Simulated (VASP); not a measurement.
**Input and output of a VASP r²SCAN single-point calculation on MgSe (strained zincblende)**

INCAR

```
NBANDS = 11
LCHARG = .TRUE.
NELM = 120
METAGGA = R2SCAN
ENCUT = 520
LASPH = .TRUE.
EDIFF = 1E-7
PREC = Accurate
LREAL = .FALSE.
IBRION = -1
ISIF = 2
SIGMA = 0.01
NSW = 0
ALGO = Normal
LELF = .TRUE.
ISMEAR = 0
LWAVE = .FALSE.
```

KPOINTS

```
KPOINTS created by Atomic Simulation Environment
0
Gamma
8 8 8
0 0 0
```

KPOINTS_OPT

```
special points
6
Reciprocal
0.0000000000 0.0000000000 0.0000000000 1
-0.5000000000 -0.5000000000 0.0000000000 1
-0.3750000000 -0.3750000000 0.2500000000 1
-0.3750000000 0.0000000000 0.3750000000 1
0.0000000000 0.0000000000 0.5000000000 1
-0.5000000000 -0.2500000000 0.2500000000 1
```

POSCAR

```
Mg Se
 1.0000000000000000
     0.0000000000000000    2.9140706564999999    3.0513214514000002
     2.9140706564999999    0.0000000000000000    3.0513214514000002
     2.9140706564999999    2.9140706564999999    0.0000000000000000
 Mg  Se
   1   1
Cartesian
  0.0000000000000000  0.0000000000000000  0.0000000000000000
  1.4570353282499999  1.4570353282499999  1.5256607257000006
```

VASP ran with the recommended PBE PAW datasets (8 valence electrons in the cell).

Command

```
mpirun -np 1 vasp_std
```

From OUTCAR

```
k-points           NKPTS =     59   k-points in BZ     NKDIM =     59   number of bands    NBANDS=     11

   NELECT =       8.0000    total number of electrons

   dimension x,y,z NGX =    32 NGY =   32 NGZ =   32
   dimension x,y,z NGXF=    64 NGYF=   64 NGZF=   64

  energy-cutoff  :      520.00
  volume of cell :       51.82
      direct lattice vectors                 reciprocal lattice vectors
     0.000000000  2.914070656  3.051321451    -0.171581289  0.171581289  0.163863430
     2.914070656  0.000000000  3.051321451     0.171581289 -0.171581289  0.163863430
     2.914070656  2.914070656  0.000000000     0.171581289  0.171581289 -0.163863430

 k-points in reciprocal lattice and weights: KPOINTS created by Atomic Simulation Env
   0.00000000  0.00000000  0.00000000       0.002
   0.12500000  0.00000000  0.00000000       0.016
   0.25000000  0.00000000  0.00000000       0.016
   0.37500000 -0.00000000  0.00000000       0.016
   0.50000000  0.00000000  0.00000000       0.008
   0.12500000  0.12500000  0.00000000       0.004
   0.25000000  0.12500000  0.00000000       0.016
   0.37500000  0.12500000  0.00000000       0.016
   ...

 E-fermi :   0.6186

 k-point     1 :       0.0000    0.0000    0.0000
  band No.  band energies     occupation
      1     -11.6028      2.00000
      2       0.3511      2.00000
      3       0.4961      2.00000
      4       0.4961      2.00000
      5       3.8237      0.00000
      6       8.2471      0.00000
      7       8.2634      0.00000
      8       8.2634      0.00000
      9      10.9807      0.00000
     10      11.8216      0.00000
     11      13.1768      0.00000

 k-point     2 :       0.1250    0.0000    0.0000
  band No.  band energies     occupation
      1     -11.5247      2.00000
      2      -0.2950      2.00000
      3       0.3282      2.00000
      4       0.4480      2.00000
      5       4.5326      0.00000
      6       8.0769      0.00000
      7       8.4297      0.00000
      8       8.4631      0.00000
      9      10.5363      0.00000
     10      11.1776      0.00000
     11      13.0188      0.00000

 k-point     3 :       0.2500    0.0000    0.0000
  band No.  band energies     occupation
      1     -11.3241      2.00000
      2      -1.5177      2.00000
      3       0.1568      2.00000
      4       0.3394      2.00000
      5       5.3404      0.00000
      6       8.1697      0.00000
      7       8.5071      0.00000
      8       8.6395      0.00000
      9      10.7991      0.00000
     10      10.9650      0.00000
     11      12.2116      0.00000

 k-point     4 :       0.3750   -0.0000    0.0000
  band No.  band energies     occupation
      1     -11.1029      2.00000
      2      -2.4604      2.00000
      3       0.0041      2.00000
      4       0.2402      2.00000
      5       5.4213      0.00000
      6       7.9699      0.00000
      7       8.3660      0.00000
      8       9.0990      0.00000
      9      12.0461      0.00000
     10      12.1322      0.00000
     11      12.5354      0.00000

 k-point     5 :       0.5000    0.0000    0.0000
  band No.  band energies     occupation
      1     -11.0038      2.00000
      2      -2.8122      2.00000
      3      -0.0553      2.00000
      4       0.2015      2.00000
      5       5.3656      0.00000
      6       7.8250      0.00000
      7       8.2055      0.00000
      8       9.3190      0.00000
      9      12.9975      0.00000
     10      13.7936      0.00000
     11      14.1778      0.00000

 k-point     6 :       0.1250    0.1250    0.0000
  band No.  band energies     occupation
      1     -11.5054      2.00000
      2      -0.3676      2.00000
      3       0.3133      2.00000
      4       0.3133      2.00000
      5       4.7480      0.00000
      6       7.7121      0.00000
      7       8.7356      0.00000
      8       8.7356      0.00000
      9       9.4041      0.00000
     10      12.0707      0.00000
     11      14.0419      0.00000

 k-point     7 :       0.2500    0.1250    0.0000
  band No.  band energies     occupation
      1     -11.3504      2.00000
      2      -1.2288      2.00000
      3       0.0956      2.00000
      4       0.1518      2.00000
      5       5.5827      0.00000
      6       7.4971      0.00000
      7       8.3089      0.00000
      8       9.1450      0.00000
      9       9.8543      0.00000
     10      11.9969      0.00000
     11      13.5631      0.00000

 k-point     8 :       0.3750    0.1250    0.0000
  band No.  band energies     occupation
      1     -11.1340      2.00000
      2      -2.1439      2.00000
      3      -0.2082      2.00000
      4       0.0575      2.00000
      5       5.9525      0.00000
      6       7.3356      0.00000
      7       8.6694      0.00000
      8       9.0143      0.00000
      9      11.2383      0.00000
     10      12.7864      0.00000
     11      13.0183      0.00000

 k-point     9 :       0.5000    0.1250    0.0000
  band No.  band energies     occupation
      1     -10.9842      2.00000
      2      -2.6559      2.00000
      3      -0.4565      2.00000
      4       0.0750      2.00000
      5       5.9832      0.00000
      6       7.1607      0.00000
      7       8.6665      0.00000
      8       9.6326      0.00000
      9      12.3443      0.00000
     10      13.7166      0.00000
     11      13.8117      0.00000

 k-point    10 :      -0.3750    0.1250    0.0000
  band No.  band energies     occupation
      1     -11.0088      2.00000
      2      -2.5611      2.00000
      3      -0.5369      2.00000
      4       0.1937      2.00000
      5       6.0295      0.00000
      6       7.4142      0.00000
      7       8.5618      0.00000
      8       9.3036      0.00000
      9      11.8004      0.00000
     10      12.6670      0.00000
     11      14.4037      0.00000

 k-point    11 :      -0.2500    0.1250    0.0000
  band No.  band energies     occupation
      1     -11.1889      2.00000
      2      -1.8974      2.00000
      3      -0.4072      2.00000
      4       0.3542      2.00000
      5       6.0128      0.00000
      6       7.8759      0.00000
      7       8.3223      0.00000
      8       8.7470      0.00000
      9      10.3156      0.00000
     10      12.4780      0.00000
     11      13.1567      0.00000

 k-point    12 :      -0.1250    0.1250    0.0000
  band No.  band energies     occupation
      1     -11.4001      2.00000
      2      -0.9593      2.00000
      3      -0.0753      2.00000
      4       0.4645      2.00000
      5       5.3339      0.00000
      6       7.7117      0.00000
      7       8.6584      0.00000
      8       8.6925      0.00000
      9      10.1688      0.00000
     10      11.3427      0.00000
     11      13.3216      0.00000

 k-point    13 :       0.2500    0.2500    0.0000
  band No.  band energies     occupation
      1     -11.2551      2.00000
      2      -1.5015      2.00000
      3      -0.0752      2.00000
      4      -0.0752      2.00000
      5       5.5711      0.00000
      6       6.9447      0.00000
      7       8.6045      0.00000
      8       9.9624      0.00000
      9       9.9624      0.00000
     10      12.8125      0.00000
     11      15.7238      0.00000

 k-point    14 :       0.3750    0.2500    0.0000
  band No.  band energies     occupation
      1     -11.0843      2.00000
      2      -2.0442      2.00000
      3      -0.4469      2.00000
      4      -0.2133      2.00000
      5       5.5290      0.00000
      6       7.0395      0.00000
      7       8.6786      0.00000
      8      10.2897      0.00000
      9      11.3135      0.00000
     10      13.5155      0.00000
     11      14.8789      0.00000

 k-point    15 :       0.5000    0.2500    0.0000
  band No.  band energies     occupation
      1     -10.9340      2.00000
      2      -2.3749      2.00000
      3      -1.0163      2.00000
      4      -0.2005      2.00000
      5       5.7219      0.00000
      6       7.6303      0.00000
      7       8.9262      0.00000
      8       9.9191      0.00000
      9      12.0988      0.00000
     10      14.0007      0.00000
     11      14.9766      0.00000

 k-point    16 :      -0.3750    0.2500    0.0000
  band No.  band energies     occupation
      1     -10.9033      2.00000
      2      -2.3484      2.00000
      3      -1.3759      2.00000
      4      -0.0431      2.00000
      5       6.1740      0.00000
      6       7.7218      0.00000
      7       9.3457      0.00000
      8       9.5181      0.00000
      9      11.8932      0.00000
     10      11.9070      0.00000
     11      14.7140      0.00000

 ...

  Total        0.2714986      0.2714986     -0.0660214      0.0000000      0.0000000      0.0000000
  in kB        8.3938285      8.3938285     -2.0411602      0.0000000      0.0000000      0.0000000
  external PRESSURE =       4.9154989 kB  Pullay stress =       0.0000000 kB

 POSITION                                       TOTAL-FORCE (eV/Angst)
 -----------------------------------------------------------------------------------
      0.00000      0.00000      0.00000         0.000000      0.000000      0.000000
      1.45704      1.45704      1.52566        -0.000000     -0.000000     -0.000000
 -----------------------------------------------------------------------------------
    total drift:                                0.000004      0.000004      0.000005

  FREE ENERGIE OF THE ION-ELECTRON SYSTEM (eV)
  ---------------------------------------------------
  free  energy   TOTEN  =       -21.3925253207 eV

  energy  without entropy=      -21.3925253207  energy(sigma->0) =      -21.39252532
```

| Property | Result |
| --- | --- |
| gap between bands v and c | 3.33 eV |
| least direct gap | 3.33 eV |
| pressure | 0.5 GPa |

Band v is the last that the valence electrons fill when counted band by band, and c is the next.

The run took about 59 s on one core of a shared host (Intel Xeon Platinum 8488C) and held 0.21 GiB at most.
